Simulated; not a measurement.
# Stability test of a Ca₃Ta cell

These are results of DFT PBE, scalar-relativistic, plane waves, PAW, not measurements. Cutoff 420 eV; k points 6×6×6 on the computed 8-atom cell (Γ-centred); Gaussian smearing, width 0.10 eV; no spin polarisation.

The cell below (8 atoms, Pm-3n (No. 223)) is relaxed within its symmetry. It is a trial structure, and others of Ca₃Ta can lie lower.

```xyz
8
Lattice="6.3116 0.0000 0.0000 0.0000 6.3116 0.0000 0.0000 0.0000 6.3116" Properties=species:S:1:pos:R:3 pbc="T T T"
Ca    0.0000    3.1558    1.5779
Ca    0.0000    3.1558    4.7337
Ca    1.5779    0.0000    3.1558
Ca    4.7337    0.0000    3.1558
Ca    3.1558    4.7337    0.0000
Ca    3.1558    1.5779    0.0000
Ta    0.0000    0.0000    0.0000
Ta    3.1558    3.1558    3.1558
```

For the test it was strained at random by about 1.5 %, the atoms were moved at random (σ = 0.10 Å), and all was relaxed without symmetry on a coarse k mesh with 0.1 eV smearing.

The k mesh leaves about 4 meV/atom of noise in metals. Spin–orbit coupling is left out.

Task: Does it come back?

Result: It returns to Pm-3n (No. 223), within 1 meV/atom of the start's energy. No instability shows in this cell, though one random start can't exclude a very soft mode.

Cost: 3 runs of about 3.9 core-minutes in all, on Arm Neoverse V2 (shared hosts).